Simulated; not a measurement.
All numbers below come from DFT PBE, scalar-relativistic, plane waves, PAW. All cells share a 420 eV cutoff and Γ-centred k meshes spaced at most about 0.3 Å⁻¹ (about 0.25 or finer for metals, 2π included). No spin polarisation.

Energies over the elements count from the elements' standard structures at the same level, with no fitted energy shifts.

All energies are static (0 K, no zero-point motion). Only the structures computed here compete, so a lower one can exist. Weakly bound directions are ill-defined at this level, which has no dispersion term. The reference forms of S and Se are held partly by dispersion forces, which this level lacks.

A search for Cd₂Se₃S gave 5 distinct relaxed structures. Coordination counts S or Se atoms around Cd (for each partner element, those within 1.25 times its shortest distance or 1.15 times the sum of covalent radii, where it is the nearest in units of that sum or under 1.3). Cells relaxed within their symmetry can be saddle points.

Task: Which structure of Cd₂Se₃S came out lowest?

Result: The one with space group P-4m2 (No. 115), reached from: Zr2CuSb3 type (P-4m2). It has a = 3.778 Å, c = 11.641 Å, 27.7 Å³/atom, no gap on the mesh. Cd has 5 Se at 2.74–2.84 Å; Se on a site of symmetry -4m2 is surrounded by 4 S at 2.67 Å; around Se on a site of symmetry 2mm lie 5 Cd at 2.74–2.84 Å; S is surrounded by 4 Se at 2.67 Å. Its energy over the elements is −0.10 eV/atom. Whether it is stable depends on the other phases of the system, which aren't compared here. An observed structure of this formula, if there is one, may be missing.

```cif
data_structure
_symmetry_space_group_name_H-M 'P 1'
_symmetry_Int_Tables_number 1
_cell_length_a 3.7776
_cell_length_b 3.7776
_cell_length_c 11.6406
_cell_angle_alpha 90.000
_cell_angle_beta 90.000
_cell_angle_gamma 90.000
_cell_volume 166.11
loop_
_atom_site_label
_atom_site_type_symbol
_atom_site_fract_x
_atom_site_fract_y
_atom_site_fract_z
_atom_site_occupancy
Cd1 Cd 0.00000 0.50000 0.59533 1
Cd2 Cd 0.50000 0.00000 0.40467 1
Se1 Se 0.50000 0.50000 0.00000 1
Se2 Se 0.00000 0.50000 0.35149 1
Se3 Se 0.50000 0.00000 0.64851 1
S1 S 0.00000 0.00000 0.00000 1
```

Task: How much higher is the P-6m2 structure with 30.8 Å³/atom and coordination Cd 3 (reached from: random cell)?

Result: 0.33 eV/atom. It has no gap on its mesh. It holds Se–Se units of three or more atoms (shortest 2.58 Å).

Task: How much higher is the R-3m structure with 25.4 Å³/atom and coordination Cd 4 (reached from: random cell)?

Result: 0.36 eV/atom. It has no gap on its mesh.

Some types were kept out of the candidates beforehand, so the set may lack a known form.
